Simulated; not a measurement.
Runs of the program on RhO2. It takes space group Fm-3m (No. 225, cubic). Conventional cell: a = 4.794 Å, b = 4.794 Å, c = 4.794 Å, α = 90.00°, β = 90.00°, γ = 90.00°. Around Rh (site symmetry m-3m) lie 8 O at 2.08 Å. O (site symmetry -43m) is surrounded by 4 Rh at 2.08 Å. The cell comes from a database or a generator and needn't be the stable form of this composition.

| task | level | spin | cell | k mesh | points for each segment of the path | gap on the mesh (eV) | pressure (GPa) | relaxed volume (Å³/atom) |
| --- | --- | --- | --- | --- | --- | --- | --- | --- |
| relaxation of cell and atoms | PBE | off | relaxed | 7 × 7 × 7 | - | none | 0.0 | 9.87 |
| relaxation of cell and atoms | BLYP | off | relaxed | 10 × 10 × 10 | - | none | 0.0 | 10.27 |
| band structure | PBE | SOC, no magnetisation | as given | 7 × 7 × 7 | 14 | none | 21.7 | - |
| relaxation of cell and atoms | PBE | SOC, no magnetisation | relaxed | 7 × 7 × 7 | - | none | 0.0 | 9.87 |
| band structure | PBE | off | as given | 7 × 7 × 7 | 14 | none | (a) | - |

Alike in all rows: potentials or basis built-in PAW; cutoff (eV) 420; smearing fermi-dirac 0.05 eV.

Q: Estimate the missing entries.

A: (a) 21.5.

Caveats: the plane-wave basis is chosen anew once the cell has moved, so the energies of steps on either side of that aren't comparable (some runs); an odd number of electrons without spin polarisation forces a metal (some runs); a magnetic or distorted state may lie lower (some runs); the PAW data sets come from PBE, with cores solved anew for the run's functional, which leaves a small shift of forces and pressure (some runs).

A k mesh can miss the band edges, and rows without SOC leave out spin-orbit coupling on Rh.

A gap of «none» marks a metal or a gap under the smearing width.

Wall-clock times with 3 atoms in the input: PBE band structure, 1.2 s; PBE cell relaxation, 3.5 s; BLYP cell relaxation, 5.9 s; PBE band structure with spin-orbit coupling, 13 s; PBE cell relaxation with spin-orbit coupling, 16 s. They ran on 2 threads of Arm Neoverse V2. Launch command: `dft run input.yaml --threads 2 --pin off --max-ram 5632MiB --backend cpu --events-out ev --progress --plain --runs-dir out`. This isn't a like-for-like benchmark. The hosts were shared, so the times are rough. The program was a development build.
